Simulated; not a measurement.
All numbers below come from an electronic-structure code, DFT PBE, scalar-relativistic, plane waves, PAW. Settings: cutoff 420 eV, Γ-centred meshes spaced at most about 0.3 Å⁻¹, and about 0.25 Å⁻¹ or finer for metals (2π included), Gaussian smearing. No spin polarisation.

Each guess is relaxed in cell and atoms at zero pressure, on a coarse mesh first where it starts far from rest and then on a converged one. The steps can't lower the symmetry of the start, but it can rise. Energies are static (0 K, no zero-point motion).

Two unrelaxed guesses for Si₅O:

A.

Space group P-62m (No. 189). a = 4.683 Å, b = 4.683 Å, c = 4.909 Å, α = 90.00°, β = 90.00°, γ = 120.00°
```csv
atom,site,symmetry,x,y,z
Si,3f,m2m,0.6929,0.0000,0.0000
Si,2c,-6..,0.3333,0.6667,0.0000
O,1a,-62m,0.0000,0.0000,0.0000
```

B.

Space group P4/mmm (No. 123). a = 2.772 Å, b = 2.772 Å, c = 11.742 Å, α = 90.00°, β = 90.00°, γ = 90.00°
```
atom  site  symmetry       x       y       z
  Si    2h       4mm  0.5000  0.5000  0.3345
  Si    2g       4mm  0.0000  0.0000  0.1760
  Si    1b     4/mmm  0.0000  0.0000  0.5000
   O    1c     4/mmm  0.5000  0.5000  0.0000
```

Question: Do they relax into the same structure? If not, which is lower?

Answer: No. A ends lower, by 0.41 eV/atom. A: P-62m at 15.5 Å³/atom → P-62m at 16.5 Å³/atom; B: P4/mmm at 15.0 Å³/atom → P4/mmm at 13.3 Å³/atom. Counting Si atoms around O (those within 1.25 times the shortest such distance or 1.15 times the sum of covalent radii, 1.27 where that leaves under three; a plus sign parts nearer from farther groups; the shortest distance is added where it exceeds 1.18 times the sum of covalent radii), the end of A has O 3 and the end of B has O 8+2 from 2.4 Å. The end of A holds Si–Si nets (shortest 2.41 Å); the end of B holds Si–Si pairs (shortest 2.41 Å). End of A. Conventional cell: a = 6.625 Å, c = 2.607 Å. Si on a site of symmetry m2m has 1 O at 1.85 Å and 2 Si at 2.41 Å; around Si on a site of symmetry -6 lie 3 Si at 2.41 Å and 2 Si at 2.61 Å; O is surrounded by 3 Si at 1.85 Å. End of B. Conventional cell: a = 2.976 Å, c = 9.044 Å. Si on a site of symmetry 4mm has 8 Si at 2.67–2.69 Å, 1 O at 2.88 Å, 4 Si at 2.98 Å and 1 Si at 3.28 Å; around Si on a second site of symmetry 4mm lie 1 Si at 2.41 Å, 4 O at 2.42 Å, 4 Si at 2.69 Å, 4 Si at 2.98 Å and 1 Si at 3.32 Å; O has 8 Si at 2.42 Å, 2 Si at 2.88 Å and 4 O at 2.98 Å; 1 more site not described.

Ends held by symmetry can be saddle points.
